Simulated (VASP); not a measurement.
# VN in VASP: work function with PBE

Aim: the work function of VN with PBE.

Everything below comes from runs of VASP 6.6.1. Logs are shortened: lines on timing, memory, paths and dates and some standing lists are left out, and cuts for length are marked.

## 1. The structure

The cell holds a slab with vacuum, 8 atoms: a = 2.912 Å, b = 2.912 Å, c = 20.178 Å, α = 90.00°, β = 90.00°, γ = 90.00°.

The cell was built by a generator and needn't be a form met in nature.

## 2. Work function, PBE

INCAR reads:

```
SYSTEM = VN
  ALGO = Normal
  DIPOL = 0.5 0.5 0.500
  EDIFF = 1E-6
  ENCUT = 700
  GGA = PE
  IDIPOL = 3
  ISIF = 2
  ISMEAR = 1
  KPAR = 2
  LASPH = .True.
  LCHARG = .True.
  LDIPOL = .True.
  LREAL = .False.
  LVACPOTAV = .True.
  LVHAR = .True.
  LWAVE = .False.
  NELM = 100
  PREC = Accurate
  SIGMA = 0.1
```

KPOINTS reads:

```
k-points
0
Gamma
  13 13 1
  0 0 0
```

POSCAR reads:

```
VN                                      
1.0
    2.9121486000      0.0000000000      0.0000000000
    0.0000000000      2.9121486000      0.0000000000
    0.0000000000      0.0000000000     20.1776000000
  V               N             
     4     4
Direct
     0.0000000000000000    0.0000000000000000    0.3533316148754546
     0.5000000000000000    0.5000000000000000    0.4444247121445811
     0.0000000000000000    0.0000000000000000    0.5555752878554189
     0.5000000000000000    0.5000000000000000    0.6466683851245456
     0.5000000000000000    0.5000000000000000    0.3401410568961633
     0.0000000000000000    0.0000000000000000    0.4492220887811202
     0.5000000000000000    0.5000000000000000    0.5507779112188800
     0.0000000000000000    0.0000000000000000    0.6598589431038367
```

Potentials or basis: VASP PAW PBE potentials, release 64 (V_sv, N).

Run with:

```
$ cat potpaw_PBE.64/V_sv/POTCAR potpaw_PBE.64/N/POTCAR > POTCAR
$ mpirun -np 2 vasp_std > vasp.out
```

OUTCAR:

```text
SYSTEM = VN
   EDIFF = 1E-6
   ENCUT = 700
   GGA = PE
   ISIF = 2
   ISMEAR = 1
   LASPH = .True.
   LREAL = .False.
   NELM = 100
   PREC = Accurate

 ion  position               nearest neighbor table
   1  0.000  0.000  0.353-   6 1.93   5 2.08   5 2.08   5 2.08   5 2.08   2 2.76   2 2.76   2 2.76
                             2 2.76
   2  0.500  0.500  0.444-   6 2.06   6 2.06   6 2.06   6 2.06   5 2.10   7 2.15   1 2.76   1 2.76
                             1 2.76   1 2.76
   3  0.000  0.000  0.556-   7 2.06   7 2.06   7 2.06   7 2.06   8 2.10   6 2.15   4 2.76   4 2.76
                             4 2.76   4 2.76
   4  0.500  0.500  0.647-   7 1.93   8 2.08   8 2.08   8 2.08   8 2.08   3 2.76   3 2.76   3 2.76
                             3 2.76
   5  0.500  0.500  0.340-   1 2.08   1 2.08   1 2.08   1 2.08   2 2.10
   6  0.000  0.000  0.449-   1 1.93   2 2.06   2 2.06   2 2.06   2 2.06   3 2.15
   7  0.500  0.500  0.551-   4 1.93   3 2.06   3 2.06   3 2.06   3 2.06   2 2.15
   8  0.000  0.000  0.660-   4 2.08   4 2.08   4 2.08   4 2.08   3 2.10

  LATTYP: Found a simple tetragonal cell.
 ALAT       =     2.9121486000
 C/A-ratio  =     6.9287673026

  Lattice vectors:

 A1 = (   2.9121486000,   0.0000000000,   0.0000000000)
 A2 = (   0.0000000000,   2.9121486000,   0.0000000000)
 A3 = (   0.0000000000,   0.0000000000,  20.1776000000)

Analysis of symmetry for initial positions (statically):
=====================================================================
 Subroutine PRICEL returns:
 Original cell was already a primitive cell.

 Routine SETGRP: Setting up the symmetry group for a
 simple tetragonal supercell.

 Subroutine GETGRP returns: Found 16 space group operations
 (whereof  8 operations were pure point group operations)
 out of a pool of 16 trial point group operations.

The static configuration has the point symmetry C_4v.
 The point group associated with its full space group is D_4h.

Analysis of symmetry for dynamics (positions and initial velocities):
=====================================================================
 Subroutine PRICEL returns:
 Original cell was already a primitive cell.

 Routine SETGRP: Setting up the symmetry group for a
 simple tetragonal supercell.

 Subroutine GETGRP returns: Found 16 space group operations
 (whereof  8 operations were pure point group operations)
 out of a pool of 16 trial point group operations.

The dynamic configuration has the point symmetry C_4v.
 The point group associated with its full space group is D_4h.

 Subroutine INISYM returns: Found 16 space group operations
 (whereof  8 operations are pure point group operations),
 and found     1 'primitive' translations

----------------------------------------------------------------------------------------

                                     Primitive cell

  volume of cell :     171.1183

  direct lattice vectors                    reciprocal lattice vectors
     2.912148600  0.000000000  0.000000000     0.343389070  0.000000000  0.000000000
     0.000000000  2.912148600  0.000000000     0.000000000  0.343389070  0.000000000
     0.000000000  0.000000000 20.177600000     0.000000000  0.000000000  0.049559908

  length of vectors
     2.912148600  2.912148600 20.177600000     0.343389070  0.343389070  0.049559908

  position of ions in fractional coordinates (direct lattice)
     0.000000000  0.000000000  0.353331615
     0.500000000  0.500000000  0.444424712
     0.000000000  0.000000000  0.555575288
     0.500000000  0.500000000  0.646668385
     0.500000000  0.500000000  0.340141057
     0.000000000  0.000000000  0.449222089
     0.500000000  0.500000000  0.550777911
     0.000000000  0.000000000  0.659858943

  ion indices of the primitive-cell ions
   primitive index   ion index
                 1           1
                 2           2
                 3           3
                 4           4
                 5           5
                 6           6
                 7           7
                 8           8

----------------------------------------------------------------------------------------

 KPOINTS: k-points

Automatic generation of k-mesh.
 Grid dimensions read from file:
 generate k-points for:   13   13    1

 Generating k-lattice:

  Cartesian coordinates                     Fractional coordinates (reciprocal lattice)
     0.026414544  0.000000000  0.000000000     0.076923077  0.000000000  0.000000000
     0.000000000  0.026414544  0.000000000     0.000000000  0.076923077  0.000000000
     0.000000000  0.000000000  0.049559908     0.000000000  0.000000000  1.000000000

  Length of vectors
     0.026414544  0.026414544  0.049559908

  Shift w.r.t. Gamma in fractional coordinates (k-lattice)
     0.000000000  0.000000000  0.000000000

 Subroutine IBZKPT returns following result:
 ===========================================

 Found     28 irreducible k-points:

 Following reciprocal coordinates:
            Coordinates               Weight
  0.000000  0.000000  0.000000      1.000000
  0.076923  0.000000  0.000000      4.000000
  0.153846  0.000000  0.000000      4.000000
  0.230769  0.000000  0.000000      4.000000
  0.307692  0.000000  0.000000      4.000000
  0.384615  0.000000  0.000000      4.000000
[... 16 lines left out ...]
  0.307692  0.307692  0.000000      4.000000
  0.384615  0.307692  0.000000      8.000000
 [... further k-points ...]
   k-points           NKPTS =     28   k-points in BZ     NKDIM =     28   number of bands    NBANDS=     43
   number of dos      NEDOS =    301   number of ions     NIONS =      8
   total plane-waves  NPLWV = 141120
   dimension x,y,z NGX =    28 NGY =   28 NGZ =  180
   dimension x,y,z NGXF=    56 NGYF=   56 NGZF=  360
   ions per type =               4   4
   NGX,Y,Z   is equivalent  to a cutoff of  15.98, 15.98, 14.83 a.u.
   NGXF,Y,Z  is equivalent  to a cutoff of  31.97, 31.97, 29.66 a.u.
 SYSTEM =  VN
   PREC   = accura    normal or accurate (medium, high low for compatibility)
   ISTART =      0    job   : 0-new  1-cont  2-samecut
   ICHARG =      2    charge: 1-file 2-atom 10-const
   ISPIN  =      1    spin polarized calculation?
   LNONCOLLINEAR =      F non collinear calculations
   LSORBIT =      F    spin-orbit coupling
   LASPH  =      T    aspherical Exc in radial PAW
   ENCUT  =  700.0 eV  51.45 Ry    7.17 a.u.   6.28  6.28 43.53*2*pi/ulx,y,z
   NELM   =    100;   NELMIN=  2; NELMDL= -5     # of ELM steps
   EDIFF  = 0.1E-05   stopping-criterion for ELM
   LREAL  =      F    real-space projection
   EDIFFG = 0.1E-04   stopping-criterion for IOM
   NSW    =      0    number of steps for IOM
   IBRION =     -1    ionic relax: 0-MD 1-quasi-New 2-CG
   NFREE  =      0    steps in history (QN), initial steepest desc. (CG)
   ISIF   =      2    stress and relaxation
   ISYM   =      2    0-nonsym 1-usesym 2-fastsym
   POTIM  = 0.5000    time-step for ionic-motion
   TEBEG  =    0.0;   TEEND  =   0.0 temperature during run
   PSTRESS=    0.0 pullay stress
   NELECT =      72.0000    total number of electrons
   NUPDOWN=      -1.0000    fix difference up-down
   EMIN   =  10.00;   EMAX   =-10.00  energy-range for DOS
   EFERMI =   0.00;   METHOD = LEGACY
   ISMEAR =     1;   SIGMA  =   0.10  broadening in eV -4-tet -1-fermi 0-gaus
   EFERMI_NEDOS =   21; number of points for ismear=-14 and -15
   IALGO  =     38    algorithm
   IMIX   =      4    mixing-type and parameters
     AMIX     =   0.40;   BMIX     =  1.00
     AMIX_MAG =   1.60;   BMIX_MAG =  1.00
  volume/ion in A,a.u.               =      21.39       144.35
  Fermi-wavevector in a.u.,A,eV,Ry     =   1.226743  2.318208 20.475375  1.504898
  Thomas-Fermi vector in A             =   2.361732
   LORBIT       =      0    0 simple, 1 ext, 2 COOP (PROOUT), +10 PAW based schemes
   GGA     = PE    functional components
   LHFCALC =     F    Hartree Fock is set to
   AEXX    =    0.0000 exact exchange contribution
   IVDW    =     0    specifies the selected vdW correction
   LEPSILON=     F    determine dielectric tensor
   LRPA    =     F    only Hartree local field effects (RPA)
 non-spin polarized calculation
 Methfessel and Paxton  Order N= 1 SIGMA  =   0.10
  energy-cutoff  :      700.00
  volume of cell :      171.12
 maximum number of plane-waves:      7248
 NGX is ok and might be reduce to    28
   NGX = 13   NGY = 13   NGZ = 87

 number of electron      72.0000010 magnetization

 dipolmoment           0.000000      0.000000     -0.000000 electrons x Angstroem

 Free energy of the ion-electron system (eV)
  ---------------------------------------------------
  ext. energy  EPLUGINS =         0.00000000
  ---------------------------------------------------
  free energy    TOTEN  =       -76.53149602 eV

  energy without entropy =      -76.53584645  energy(sigma->0) =      -76.53294616

 E-fermi :   2.5459     XC(G=0):  -6.4406

 val. band max:        2.4911458030   @ k =   0.4615   0.0769   0.0000
 cond. band min:       2.5613452114   @ k =   0.2308   0.0000   0.0000
 fundamental gap:      0.0701994084
 Fermi energy:         2.5458529230

 k-point     1 :       0.0000    0.0000    0.0000
  band No.  band energies     occupation
      1     -62.7175      2.00000
      2     -62.7022      2.00000
      3     -62.6233      2.00000
      4     -62.6107      2.00000
      5     -36.6631      2.00000
      6     -36.6013      2.00000
[... 35 lines left out ...]
     42       2.6690     -0.07090
     43       2.6690     -0.07090

 k-point     2 :       0.0769    0.0000    0.0000
  band No.  band energies     occupation
      1     -62.7146      2.00000
      2     -62.6996      2.00000
      3     -62.6230      2.00000
      4     -62.6108      2.00000
      5     -36.6604      2.00000
      6     -36.6175      2.00000
[... 35 lines left out ...]
     42       2.7898     -0.00302
     43       2.9786     -0.00000

 k-point     3 :       0.1538    0.0000    0.0000
  band No.  band energies     occupation
      1     -62.7062      2.00000
      2     -62.6924      2.00000
      3     -62.6225      2.00000
      4     -62.6114      2.00000
      5     -36.6598      2.00000
      6     -36.6559      2.00000
[... 35 lines left out ...]
     42       3.1894     -0.00000
     43       3.5641     -0.00000

 k-point     4 :       0.2308    0.0000    0.0000
  band No.  band energies     occupation
      1     -62.6934      2.00000
      2     -62.6816      2.00000
      3     -62.6223      2.00000
      4     -62.6131      2.00000
      5     -36.7163      2.00000
      6     -36.6884      2.00000
[... 863 lines left out ...]
     42       4.0044     -0.00000
     43       4.0781     -0.00000

 k-point    23 :       0.3077    0.3077    0.0000
  band No.  band energies     occupation
      1     -62.6487      2.00000
      2     -62.6429      2.00000
      3     -62.6166      2.00000
      4     -62.6133      2.00000
      5     -36.7309      2.00000
      6     -36.7264      2.00000
[... 35 lines left out ...]
     42       3.7072     -0.00000
     43       3.8867     -0.00000

 k-point    24 :       0.3846    0.3077    0.0000
  band No.  band energies     occupation
      1     -62.6376      2.00000
      2     -62.6337      2.00000
      3     -62.6165      2.00000
      4     -62.6148      2.00000
      5     -36.7667      2.00000
      6     -36.7604      2.00000
[... 35 lines left out ...]
     42       3.8464     -0.00000
     43       3.9516     -0.00000

 [... further k-points ...]

------------------------ aborting loop because EDIFF is reached ----------------------------------------

  FORCE on cell =-STRESS in cart. coord.  units (eV):
  Direction    XX          YY          ZZ          XY          YZ          ZX
  --------------------------------------------------------------------------------------
  -------------------------------------------------------------------------------------
  Total       -7.8096557     -7.8096557     -0.0620572      0.0000000      0.0000000      0.0000000
  in kB      -73.1216354    -73.1216354     -0.5810398      0.0000000      0.0000000      0.0000000
  external PRESSURE =     -48.9414369 kB  Pullay stress =       0.0000000 kB

 VOLUME and BASIS-vectors are now :
 -----------------------------------------------------------------------------
  energy-cutoff  :      700.00
  volume of cell :      171.12
      direct lattice vectors                 reciprocal lattice vectors
     2.912148600  0.000000000  0.000000000     0.343389070  0.000000000  0.000000000
     0.000000000  2.912148600  0.000000000     0.000000000  0.343389070  0.000000000
     0.000000000  0.000000000 20.177600000     0.000000000  0.000000000  0.049559908

 POSITION                                       TOTAL-FORCE (eV/Angst)
 -----------------------------------------------------------------------------------
      0.00000      0.00000      7.12938         0.000000      0.000000     -0.008629
      1.45607      1.45607      8.96742        -0.000000     -0.000000     -0.001815
      0.00000      0.00000     11.21018         0.000000      0.000000      0.001815
      1.45607      1.45607     13.04822         0.000000      0.000000      0.008629
      1.45607      1.45607      6.86323         0.000000      0.000000     -0.009837
      0.00000      0.00000      9.06422         0.000000     -0.000000      0.003696
      1.45607      1.45607     11.11338         0.000000      0.000000     -0.003696
      0.00000      0.00000     13.31437         0.000000     -0.000000      0.009837
 -----------------------------------------------------------------------------------
    total drift:                                0.000000     -0.000000     -0.000000

  FREE ENERGIE OF THE ION-ELECTRON SYSTEM (eV)
  ---------------------------------------------------
  free  energy   TOTEN  =       -76.5314960200 eV

  energy  without entropy=      -76.5358464548  energy(sigma->0) =      -76.53294616

 vacuum level on the upper side and lower side of the slab         6.390         6.390
```

Run time: 3.8 min. Hardware: 2 MPI ranks of AMD EPYC 9R14 (Zen 4), shared host; peak memory 0.5 GiB.

What came out:

- Free energy: -76.5315 eV
- Largest force: 0.010 eV/Å
- Band gap on the k mesh: none (metal or under the smearing width)
- Work function of the upper face: 3.84 eV
- Work function of the lower face: 3.84 eV

Forces on the atoms (eV/Å):
```
V    0.000  0.000 -0.009
V    0.000  0.000 -0.002
V    0.000  0.000  0.002
V    0.000  0.000  0.009
N    0.000  0.000 -0.010
N    0.000  0.000  0.004
N    0.000  0.000 -0.004
N    0.000  0.000  0.010
```

Caveat: the run has no spin polarisation.
